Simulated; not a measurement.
A trial structure of Zr2Si was built thus: random cell by space group and Wyckoff sites (P6mm, No. 183). The dimensions are guesses.

```yaml
crystal:
  lattice:
    - [3.83839, 0.00000, 0.00000]
    - [-1.91920, 3.32414, 0.00000]
    - [0.00000, 0.00000, 3.73345]
  atoms:
    - { symbol: Zr, position: [0.33333, 0.66667, 0.63456] }
    - { symbol: Zr, position: [0.66667, 0.33333, 0.63456] }
    - { symbol: Si, position: [0.00000, 0.00000, 0.08205] }
```

Computed with DFT PBE, scalar-relativistic, plane waves, PAW. Cutoff 420 eV, Gaussian smearing, Γ-centred meshes. Cell and atoms relax first on a coarse mesh and then on a finer one. In between, the cell is made exact in the group found at 0.06 Å. In metals the finer mesh still leaves noise of several meV/atom or more. The steps can't lower the symmetry of their start. No spin polarisation in the relaxation; trial moments died out in a coarse test.

A guess keeps its type if space group and coordination stay and the shape of the cell changes little (axis ratios within about 15 %, angles within 6°); the volume may change.

Question: Does it keep its structure type, or change into something else?

Answer: It doesn't keep its type. The symmetry goes from P6mm (No. 183) to P6/mmm (No. 191). The volume per atom grows by 19.2 %, from 15.9 to 18.9 Å³. The shortest distance goes from 2.22 Å (Zr–Zr) to 2.75 Å (Zr–Zr). Counting neighbours within 15 % of an atom's shortest distance, the start has Si 12, Zr 3 and the end Si 14, Zr 11. In detail, at the end Zr is surrounded by 5 Zr at 2.75–2.89 Å and 6 Si at 3.11 Å; Si has 2 Si at 2.89 Å and 12 Zr at 3.11 Å.

```
Zr Si
1.0
     4.76384    0.00000    0.00000
    -2.38192    4.12560    0.00000
     0.00000    0.00000    2.88950
Zr Si
2 1
Direct
  0.33333 0.66667 0.50000
  0.66667 0.33333 0.50000
  0.00000 0.00000 0.00000
```

The last run used a 12×12×16 mesh (in the run's order of axes) for its 3-atom cell and Gaussian smearing of 0.10 eV. A structure relaxed within its symmetry needn't be a true minimum. Another cell of Zr2Si relaxed alike, in Fm-3m, lies 0.46 eV/atom lower, so this cell isn't the stable form at this level.

Wall times with 3 atoms in the input, where recorded: PBE single point (2 runs), 1.5 to 4.5 s each; PBE cell relaxation (3 runs), 6.6 to 29 s each. They ran on one thread of Intel Xeon Platinum 8488C (Sapphire Rapids). Launch command: `dft run input.yaml --threads 1 --pin off --max-ram 2560MiB --backend cpu --events-out ev --progress --plain --runs-dir out`. This isn't a like-for-like benchmark. The hosts were shared, and the program was a development build.
